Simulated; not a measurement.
## EuAl$_{8}$Co$_{2}$ single point

input.yaml

```yaml
crystal:
  lattice:
    - [7.802168, 0.044616, -0.137744]
    - [-3.862445, 6.534035, 0.063503]
    - [-0.068268, -0.003073, 3.765875]
  atoms:
    - { symbol: Eu, position: [0.990537, 0.006719, 0.006183] }
    - { symbol: Co, position: [0.333754, 0.67572, 0.022499] }
    - { symbol: Co, position: [0.679399, 0.339201, 0.022676] }
    - { symbol: Al, position: [0.518531, 0.022925, 0.999632] }
    - { symbol: Al, position: [0.011124, 0.502432, 0.999008] }
    - { symbol: Al, position: [0.211322, 0.424825, 0.499589] }
    - { symbol: Al, position: [0.765825, 0.184106, 0.508273] }
    - { symbol: Al, position: [0.574864, 0.784685, 0.514653] }
    - { symbol: Al, position: [0.794064, 0.562544, 0.511559] }
    - { symbol: Al, position: [0.187328, 0.784805, 0.494545] }
    - { symbol: Al, position: [0.411631, 0.181735, 0.441692] }
kpoints:
  mp_grid: { grid: [3, 3, 5], shift: [0.5, 0.0, 0.5] }
magnetization:
  spin_polarized: false
scf:
  occupations: { method: fermi_dirac }
  lower_state_search: "off"
  max_iter: 200
hamiltonian:
  pseudopotentials: { kind: paw }
  xc: pbe
basis:
  ecutwfc: 420
  fft_grid_basis: typed
output:
  forces: true
  stress: true
  eigenvalues: true
  bader: true
  populations: true
  elf: true
  write_potential: true
  volumetric_format: npy
  dos:
    e_range: [-12, 8]
    de: 0.05
    projected: { site_lists: { Al: [Al], Co: [Co], Eu: [Eu] } }
checkpoint:
  read: saved_state
```

The run starts from an earlier solution of this cell. 

Excerpt of what it printed:

```
SCF iter   1: F=—  Δρ=5.22e-3  dr2=5.69e-2
SCF iter   2: F=—  Δρ=3.14e-3  dr2=1.64e-2
SCF iter   3: F=—  Δρ=5.90e-3  dr2=2.56e-2  recentre
SCF iter   4: F=—  Δρ=1.82e-3  dr2=6.44e-3
SCF iter   5: F=—  Δρ=1.54e-3  dr2=1.40e-3
SCF iter   6: F=—  Δρ=2.97e-4  dr2=1.20e-4
SCF iter   7: F=—  Δρ=1.99e-4  dr2=5.53e-5
SCF iter   8: F=—  Δρ=6.00e-4  dr2=2.08e-4
SCF iter   9: F=—  Δρ=8.96e-5  dr2=6.62e-6
SCF iter  10: F=—  Δρ=1.60e-4  dr2=1.55e-5  recentre
SCF iter  11: F=—  Δρ=1.09e-4  dr2=8.16e-6
SCF iter  12: F=—  Δρ=2.51e-5  dr2=6.03e-7
SCF iter  13: F=—  Δρ=8.10e-5  dr2=3.82e-6
SCF iter  14: F=—  Δρ=3.62e-5  dr2=8.48e-7
SCF iter  15: F=—  Δρ=1.34e-5  dr2=1.42e-7
SCF iter  16: F=—  Δρ=3.86e-5  dr2=8.45e-7  recentre
SCF iter  17: F=—  Δρ=1.34e-5  dr2=1.03e-7
SCF iter  18: F=—  Δρ=1.36e-5  dr2=1.08e-7
SCF iter  19: F=-23313.8334 eV  Δρ=6.01e-6  dr2=3.97e-8
Free energy (F): -23313.8334 eV
Harris-Foulkes:  -23313.8334 eV  (|F-HF|=4.32e-8)
Internal energy: -23312.9056 eV  (E = F + TS)
E sigma→0 (E₀):  -23313.3695 eV
Entropy (-TS):   -0.9278 eV (-84.348 meV/atom)
Fermi energy:    9.0326 eV
--- Per-component energies (eV) ---
  E_band       = -733.1728
  E_kinetic    = 1471.9527
  E_local      = -11780.5082  (includes V_loc(G=0)·N_el)
  E_nonlocal   = 1452.2114
  E_hartree    = 5101.5128
  E_xc         = -821.7843
  E_vxc        = -855.9277  (∫ρ·V_xc dr)
  E_paw        = -13151.0250  (= ΣΔE_a)
  E_vpaw       = -1223.9322  (= ΣTr[D̂ρ^β])
  E_aug_tail   = 0.0001  (compensation charges beyond the density's cutoff)
  E_ewald      = -5585.2650
  E_smearing   = -0.9278  (= −TS)
--- Forces (eV/Å), atoms counted from 1 ---
  atom   1  Eu    -0.0122    -0.2042    -0.0856
  atom   2  Co     0.8494    -0.2429    -0.5257
  atom   3  Co    -0.7431     1.3686    -0.8003
  atom   4  Al    -0.2861    -3.6077    -0.7629
  atom   5  Al    -0.7540    -0.8348     0.0188
  atom   6  Al     0.7523    -0.2781     0.4075
  atom   7  Al     1.2065     1.5711     0.2210
  atom   8  Al     0.2947    -0.6710     0.1524
  atom   9  Al    -1.1013     0.6562    -0.0792
  atom  10  Al     0.9157     0.5276     0.2589
  atom  11  Al    -1.1220     1.7152     1.1949
--- Stress (GPa, compression-positive) ---
        2.2678       2.7643       1.2571
        2.7643       8.6476       0.9368
        1.2571       0.9368       4.6792
  P = ⅓ Tr σ = 5.1982 GPa (51.982 kbar)
--- Löwdin populations: 11 sites ---
  site symbol       q [e]
     0     Eu     16.9798
     1     Co     16.6960
     2     Co     16.7140
     3     Al      3.0622
     4     Al      3.0423
     5     Al      2.9917
     6     Al      2.9810
     7     Al      2.9999
     8     Al      3.0280
     9     Al      2.9996
    10     Al      2.9920
  spilling = 0.0068 (of n_electrons = 75.0000)
--- Bader charges: 11 sites ---
  site symbol  charge [e]  shift [e]
     0     Eu      1.2036     0.0000
     1     Co     -3.6713     0.0036
     2     Co     -4.2820     0.0020
     3     Al      1.5051     0.0474
     4     Al      1.5036     0.0041
     5     Al      0.5807     0.0033
     6     Al      0.6468     0.0284
     7     Al      0.6501     0.0086
     8     Al      0.8329     0.0067
     9     Al      0.5285     0.0060
    10     Al      0.5020     0.0042
```

Origin: a cell with a point defect, so it need not be a known compound. Caveats: no spin polarisation, so a magnetic state may lie lower; open f shell without moments; the k mesh is coarse if the cell is a metal; atoms or cell far from equilibrium.

Run time: the run behind this (11 atoms in its input) took 4.7 min of wall time on one thread (processor not recorded). The program was a development build.
